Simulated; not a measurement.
Level of theory: DFT PBE, scalar-relativistic, plane waves, PAW. All cells share a 420 eV cutoff and Γ-centred k meshes spaced about 0.3 Å⁻¹ or finer (0.25 for metals, 2π included). No spin polarisation.

Temperature and zero-point effects are left out.

Two forms of Mo2W3 were relaxed alike.

A.

```
Mo W
1.0
    -1.58661    1.58661    7.94140
     1.58661   -1.58661    7.94140
     1.58661    1.58661   -7.94140
Mo W
2 3
Cartesian
  0.0000 0.0000 6.3571
  0.0000 0.0000 9.5257
  0.0000 0.0000 3.1735
  0.0000 0.0000 12.7093
  0.0000 0.0000 0.0000
```

B.

```
Mo W
1.0
    -1.58659    1.58659    7.94455
     1.58659   -1.58659    7.94455
     1.58659    1.58659   -7.94455
Mo W
2 3
Direct
  0.20030 0.20030 0.00000
  0.79970 0.79970 0.00000
  0.00000 0.00000 0.00000
  0.39937 0.39937 0.00000
  0.60063 0.60063 0.00000
```

Question: Which arrangement of the elements on these sites is preferred, and by what margin?

Answer: They are level within the accuracy (5 meV/atom apart, with A the lower in these runs). The two share one framework of sites and differ in which element sits where. A has Mo and W ordered on bcc sites, space group I4/mmm (No. 139), 16.0 Å³/atom and no gap on its mesh; B has Mo and W ordered on bcc sites, space group I4/mmm (No. 139), 16.0 Å³/atom and no gap. Counting all near atoms (those within 1.25 times the shortest distance at each site; a plus sign parts nearer from farther groups), A and B both have Mo 8+6, W 8+6. In A, around Mo lie 8 W at 2.75 Å, 5 Mo at 3.17 Å and 1 W at 3.18 Å; around W on a site of symmetry 4mm lie 4 Mo at 2.75 Å, 4 W at 2.75 Å, 5 W at 3.17 Å and 1 Mo at 3.18 Å; W on a site of symmetry 4/mmm has 8 Mo at 2.75 Å and 6 W at 3.17 Å. In B, around Mo lie 4 Mo at 2.74 Å, 4 W at 2.75 Å, 2 W at 3.16–3.18 Å and 4 Mo at 3.17 Å; W on a site of symmetry 4/mmm is surrounded by 8 W at 2.76 Å, 4 W at 3.17 Å and 2 Mo at 3.18 Å; W on a site of symmetry 4mm is surrounded by 4 Mo at 2.75 Å, 4 W at 2.76 Å, 1 Mo at 3.16 Å and 5 W at 3.17–3.20 Å. Both come from invented guesses.

The k mesh leaves some 4 meV/atom of noise in the energy of each metallic cell. Spin–orbit coupling, which can matter for W, is left out.

Wall times, where recorded: PBE cell relaxation (10 runs, 5 to 10 atoms), 24 s to 9.2 min each on one thread; PBE phonon run, 31 min on 3 threads. They ran on Intel Xeon at 2.5 GHz (Skylake/Cascade Lake). Launch command of the longest: `dft run input.yaml --threads 3 --pin off --max-ram 7680MiB --backend cpu --events-out ev --progress --plain --runs-dir out`. This isn't a like-for-like benchmark. The hosts were shared, and the program was a development build.
